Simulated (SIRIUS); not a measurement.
# NbW (Fm-3m) in SIRIUS: notebook, part 2 of 2

SIRIUS 7.12.0. The steps go on from the part before.

## Step 4: Single point, PBE

sirius.json reads:

```json
{
  "control": {
    "processing_unit": "cpu",
    "std_evp_solver_name": "lapack",
    "gen_evp_solver_name": "lapack",
    "verbosity": 2,
    "print_forces": true,
    "ortho_rf": true,
    "use_second_variation": true,
    "rmt_max": 3.0,
    "num_bands_to_print": 24,
    "save_wf": true
  },
  "parameters": {
    "electronic_structure_method": "full_potential_lapwlo",
    "xc_functionals": ["XC_GGA_X_PBE", "XC_GGA_C_PBE"],
    "core_relativity": "dirac",
    "valence_relativity": "iora",
    "num_fv_states": 32,
    "smearing": "fermi_dirac",
    "smearing_width": 0.0036749322,
    "pw_cutoff": 20,
    "gk_cutoff": 3.62,
    "lmax_apw": 11,
    "lmax_rho": 8,
    "lmax_pot": 8,
    "num_mag_dims": 0,
    "auto_rmt": 0,
    "ngridk": [9, 9, 9],
    "shiftk": [0, 0, 0],
    "num_dft_iter": 80,
    "energy_tol": 1e-07,
    "density_tol": 1e-05,
    "use_symmetry": true
  },
  "settings": {"tol_ne": 1e-10},
  "iterative_solver": {"type": "exact"},
  "mixer": {"type": "anderson", "beta": 0.5, "max_history": 8},
  "unit_cell": {
    "lattice_vectors": [[0.0, 5.0632187948, 5.0632187948], [5.0632187948, 0.0, 5.0632187948], [5.0632187948, 5.0632187948, 0.0]],
    "atom_types": ["Nb", "W"],
    "atom_files": {"Nb": "Nb.json", "W": "W.json"},
    "atoms": {"Nb": [[0.0, 0.0, 0.0]], "W": [[0.5, 0.5, 0.5]]}
  }
}
```

Nb.json reads:

```json
{
  "name": "niobium",
  "symbol": "Nb",
  "number": 41,
  "mass": 92.90638,
  "rmin": 1e-06,
  "rmt": 2.44,
  "nrmt": 800,
  "rinf": 17.91,
  "core": "1s2s2p3s3p3d",
  "valence": [
    {"basis": [{"enu": 0.18, "dme": 0, "n": 0, "auto": 0}, {"enu": 0.18, "dme": 1, "n": 0, "auto": 0}]},
    {"l": 0, "n": 1, "basis": [{"enu": 0.28, "dme": 0, "n": 0, "auto": 0}]},
    {"l": 1, "n": 2, "basis": [{"enu": 0.28, "dme": 0, "n": 0, "auto": 0}]},
    {"l": 2, "n": 3, "basis": [{"enu": 0.28, "dme": 0, "n": 0, "auto": 0}]},
    {"l": 3, "n": 4, "basis": [{"enu": 0.28, "dme": 0, "n": 0, "auto": 0}]}
  ],
  "lo": [
    {"l": 0, "basis": [{"enu": 0.28, "dme": 0, "n": 0, "auto": 0}, {"enu": 0.28, "dme": 1, "n": 0, "auto": 0}]},
    {
      "l": 0,
      "basis": [{"enu": -1.7446, "dme": 0, "n": 4, "auto": 1}, {"enu": -1.7446, "dme": 1, "n": 4, "auto": 1}]
    },
    {
      "l": 0,
      "basis": [{"enu": -1.7446, "dme": 1, "n": 4, "auto": 1}, {"enu": 0.28, "dme": 0, "n": 0, "auto": 0}]
    },
    {"l": 0, "basis": [{"enu": 0.28, "dme": 0, "n": 0, "auto": 0}, {"enu": 2.9674, "dme": 0, "n": 0, "auto": 0}]},
    {"l": 1, "basis": [{"enu": 0.28, "dme": 0, "n": 0, "auto": 0}, {"enu": 0.28, "dme": 1, "n": 0, "auto": 0}]},
    {
      "l": 1,
      "basis": [{"enu": -0.8722, "dme": 0, "n": 4, "auto": 1}, {"enu": -0.8722, "dme": 1, "n": 4, "auto": 1}]
    },
    {
      "l": 1,
      "basis": [{"enu": -0.8722, "dme": 1, "n": 4, "auto": 1}, {"enu": 0.28, "dme": 0, "n": 0, "auto": 0}]
    },
    {"l": 1, "basis": [{"enu": 0.28, "dme": 0, "n": 0, "auto": 0}, {"enu": 3.3706, "dme": 0, "n": 0, "auto": 0}]},
    {"l": 2, "basis": [{"enu": 0.28, "dme": 0, "n": 0, "auto": 0}, {"enu": 0.28, "dme": 1, "n": 0, "auto": 0}]},
    {"l": 2, "basis": [{"enu": 0.28, "dme": 1, "n": 0, "auto": 0}, {"enu": 0.28, "dme": 2, "n": 0, "auto": 0}]},
    {"l": 2, "basis": [{"enu": 0.28, "dme": 0, "n": 0, "auto": 0}, {"enu": 2.9003, "dme": 0, "n": 0, "auto": 0}]},
    {"l": 3, "basis": [{"enu": 0.28, "dme": 0, "n": 0, "auto": 0}, {"enu": 0.28, "dme": 1, "n": 0, "auto": 0}]},
    {"l": 3, "basis": [{"enu": 0.28, "dme": 0, "n": 0, "auto": 0}, {"enu": 3.2026, "dme": 0, "n": 0, "auto": 0}]}
  ],
  "free_atom": [... radial grid and density of the free atom, the start of the SCF ...]
}
```

W.json reads:

```json
{
  "name": "tungsten",
  "symbol": "W",
  "number": 74,
  "mass": 183.84,
  "rmin": 1e-06,
  "rmt": 2.54,
  "nrmt": 800,
  "rinf": 14.93,
  "core": "1s2s2p3s3p3d4s4p4d",
  "valence": [
    {"basis": [{"enu": 0.18, "dme": 0, "n": 0, "auto": 0}, {"enu": 0.18, "dme": 1, "n": 0, "auto": 0}]},
    {"l": 0, "n": 1, "basis": [{"enu": 0.28, "dme": 0, "n": 0, "auto": 0}]},
    {"l": 1, "n": 2, "basis": [{"enu": 0.28, "dme": 0, "n": 0, "auto": 0}]},
    {"l": 2, "n": 3, "basis": [{"enu": 0.28, "dme": 0, "n": 0, "auto": 0}]},
    {"l": 3, "n": 4, "basis": [{"enu": 0.28, "dme": 0, "n": 0, "auto": 0}]},
    {"l": 4, "n": 5, "basis": [{"enu": 0.28, "dme": 0, "n": 0, "auto": 0}]}
  ],
  "lo": [
    {"l": 0, "basis": [{"enu": 0.28, "dme": 0, "n": 0, "auto": 0}, {"enu": 0.28, "dme": 1, "n": 0, "auto": 0}]},
    {
      "l": 0,
      "basis": [{"enu": -2.4475, "dme": 0, "n": 5, "auto": 1}, {"enu": -2.4475, "dme": 1, "n": 5, "auto": 1}]
    },
    {
      "l": 0,
      "basis": [{"enu": -2.4475, "dme": 1, "n": 5, "auto": 1}, {"enu": 0.28, "dme": 0, "n": 0, "auto": 0}]
    },
    {"l": 0, "basis": [{"enu": 0.28, "dme": 0, "n": 0, "auto": 0}, {"enu": 2.76, "dme": 0, "n": 0, "auto": 0}]},
    {"l": 1, "basis": [{"enu": 0.28, "dme": 0, "n": 0, "auto": 0}, {"enu": 0.28, "dme": 1, "n": 0, "auto": 0}]},
    {
      "l": 1,
      "basis": [{"enu": -1.1374, "dme": 0, "n": 5, "auto": 1}, {"enu": -1.1374, "dme": 1, "n": 5, "auto": 1}]
    },
    {
      "l": 1,
      "basis": [{"enu": -1.1374, "dme": 1, "n": 5, "auto": 1}, {"enu": 0.28, "dme": 0, "n": 0, "auto": 0}]
    },
    {"l": 1, "basis": [{"enu": 0.28, "dme": 0, "n": 0, "auto": 0}, {"enu": 3.132, "dme": 0, "n": 0, "auto": 0}]},
    {"l": 2, "basis": [{"enu": 0.28, "dme": 0, "n": 0, "auto": 0}, {"enu": 0.28, "dme": 1, "n": 0, "auto": 0}]},
    {"l": 2, "basis": [{"enu": 0.28, "dme": 1, "n": 0, "auto": 0}, {"enu": 0.28, "dme": 2, "n": 0, "auto": 0}]},
    {"l": 2, "basis": [{"enu": 0.28, "dme": 0, "n": 0, "auto": 0}, {"enu": 2.698, "dme": 0, "n": 0, "auto": 0}]},
    {"l": 3, "basis": [{"enu": 0.28, "dme": 0, "n": 0, "auto": 0}, {"enu": 0.28, "dme": 1, "n": 0, "auto": 0}]},
    {
      "l": 3,
      "basis": [{"enu": -0.7862, "dme": 0, "n": 4, "auto": 1}, {"enu": -0.7862, "dme": 1, "n": 4, "auto": 1}]
    },
    {
      "l": 3,
      "basis": [{"enu": -0.7862, "dme": 1, "n": 4, "auto": 1}, {"enu": 0.28, "dme": 0, "n": 0, "auto": 0}]
    },
    {"l": 3, "basis": [{"enu": 0.28, "dme": 0, "n": 0, "auto": 0}, {"enu": 3.876, "dme": 0, "n": 0, "auto": 0}]},
    {"l": 4, "basis": [{"enu": 0.28, "dme": 0, "n": 0, "auto": 0}, {"enu": 0.28, "dme": 1, "n": 0, "auto": 0}]},
    {"l": 4, "basis": [{"enu": 0.28, "dme": 0, "n": 0, "auto": 0}, {"enu": 3.256, "dme": 0, "n": 0, "auto": 0}]}
  ],
  "free_atom": [... radial grid and density of the free atom, the start of the SCF ...]
}
```

sirius_start.json reads:

```json
{
  "control": {
    "processing_unit": "cpu",
    "std_evp_solver_name": "lapack",
    "gen_evp_solver_name": "lapack",
    "verbosity": 1,
    "print_forces": false,
    "ortho_rf": true,
    "use_second_variation": true,
    "rmt_max": 3.0,
    "num_bands_to_print": 24,
    "save_wf": false
  },
  "parameters": {
    "electronic_structure_method": "full_potential_lapwlo",
    "xc_functionals": ["XC_LDA_X", "XC_LDA_C_PW"],
    "core_relativity": "dirac",
    "valence_relativity": "iora",
    "num_fv_states": 32,
    "smearing": "fermi_dirac",
    "smearing_width": 0.0055123983,
    "pw_cutoff": 20,
    "gk_cutoff": 2.9,
    "lmax_apw": 11,
    "lmax_rho": 8,
    "lmax_pot": 8,
    "num_mag_dims": 0,
    "auto_rmt": 0,
    "ngridk": [4, 4, 4],
    "shiftk": [0, 0, 0],
    "num_dft_iter": 30,
    "energy_tol": 0.01,
    "density_tol": 0.05,
    "use_symmetry": true
  },
  "settings": {"tol_ne": 1e-10},
  "iterative_solver": {"type": "exact"},
  "mixer": {"type": "anderson", "beta": 0.5, "max_history": 8},
  "unit_cell": {
    "lattice_vectors": [[0.0, 5.0632187948, 5.0632187948], [5.0632187948, 0.0, 5.0632187948], [5.0632187948, 5.0632187948, 0.0]],
    "atom_types": ["Nb", "W"],
    "atom_files": {"Nb": "Nb.json", "W": "W.json"},
    "atoms": {"Nb": [[0.0, 0.0, 0.0]], "W": [[0.5, 0.5, 0.5]]}
  }
}
```

The run is started by

```console
$ OMP_NUM_THREADS=1 sirius.scf --input=sirius_start.json --output=start.json
$ OMP_NUM_THREADS=1 sirius.scf --input=sirius.json --output=output.json --task=1
```

It took 100 s on 1 thread of Arm Neoverse V1, shared host; peak memory 0.49 GiB.

It converged, with:

```yaml
Free_energy: -543861.1039 eV
Band_gap_on_the_k_mesh: none (metal or under the smearing width)
All_electrons_inside_the_program's_atomic_spheres: Nb 38.94; W 72.17 (radii Nb 2.44, W 2.54 bohr)
```

Levels at points of the mesh, in eV from the Fermi level:
```tsv
k point	band 17	band 18	band 19	band 20	band 21	band 22	band 23	band 24	band 25	band 26
(0.00, 0.00, 0.00)	-3.42	-3.42	-3.04	-3.04	-3.04	4.99	4.99	4.99	7.49	7.62
```

The run has no spin-orbit coupling, so splittings on W are missing.

## Step 5: Overview

```csv
smearing,gap on the mesh (eV)
fermi-dirac 0.01 eV,none
fermi-dirac 0.03 eV,none
fermi-dirac 0.1 eV,none
```

Alike in all rows: task single point; level PBE; potentials or basis all-electron FP-LAPW, apw+lo standard; no spin polarisation; cell as given; k mesh 9 × 9 × 9; cutoff (eV) 178.

Every run on the cell as given and a fine mesh finds a metal.

Compare energies only between runs with the same functional and basis.
